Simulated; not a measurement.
Two free-standing sheets computed with a PAW code: MgBr2 (1T monolayer, relaxed with r2SCAN, a = 3.851 Å); ZnBr2 (2H monolayer, relaxed with r2SCAN, a = 3.652 Å). Levels count from the vacuum; they are Kohn-Sham or hybrid levels of free sheets, without interface dipoles, strain from stacking or quasiparticle shifts. Computed values alone, no measurements; non-magnetic cells, some hypothetical.

```
 level  MgBr2 valence top (eV)  MgBr2 conduction bottom (eV)  ZnBr2 valence top (eV)  ZnBr2 conduction bottom (eV)
   PBE                   -7.39                         -2.53                   -6.73                         -4.05
r2SCAN                   -7.78                         -2.02                   -7.11                         -3.84
 HSE06                   -8.22                         -2.15                   -7.52                         -3.67
  PBE0                   -8.59                         -1.81                   -7.89                         -3.35
```

(1) Work out the band offsets of the pair with HSE06.

(2) Which type of alignment is that, and where do carriers collect?

(3) What is the lattice mismatch?

(4) Do the edges of MgBr2 straddle the water redox levels at pH 0, −4.44 and −5.67 eV?

## Answers

(1) Valence offset: -7.52 − (-8.22) = 0.70 eV, with ZnBr2 on top. Conduction offset: |-2.15 − (-3.67)| = 1.52 eV, with ZnBr2 lower.

(2) Type I: both edges of ZnBr2 lie inside the gap of MgBr2, so electrons and holes collect in ZnBr2. All levels in the table give this type.

(3) (3.652 − 3.851)/3.851 = -5.2 %, so a stack forms a moiré pattern or strains both layers.

(4) The conduction bottom, -2.15 eV, lies 2.29 eV above H⁺/H₂, and the valence top, -8.22 eV, 2.55 eV below O₂/H₂O: yes, before overpotentials and solvation.

Spin-orbit coupling is left out.

The meshes of the hybrids are coarse, so their gaps aren't converged to the digits shown.

Timing: 12 timed runs behind this (inputs of 3 atoms) took 5.6 s to 2.4 min of wall time each (median 44 s), on 2 to 4 threads of AMD EPYC 7R13 (Zen 3) or Arm Neoverse N1, plus one NVIDIA H100 GPU for 4 of the runs. For example: PBE band structure (2 runs), 5.6 to 10 s each on 2 to 4 threads; HSE06 single point (2 runs), 66 s to 2.4 min each on 2 to 4 threads, plus one NVIDIA H100 GPU for one of the runs. The times give a sense of scale, and aren't a controlled comparison. The hosts were shared with other jobs. The program was a development build.
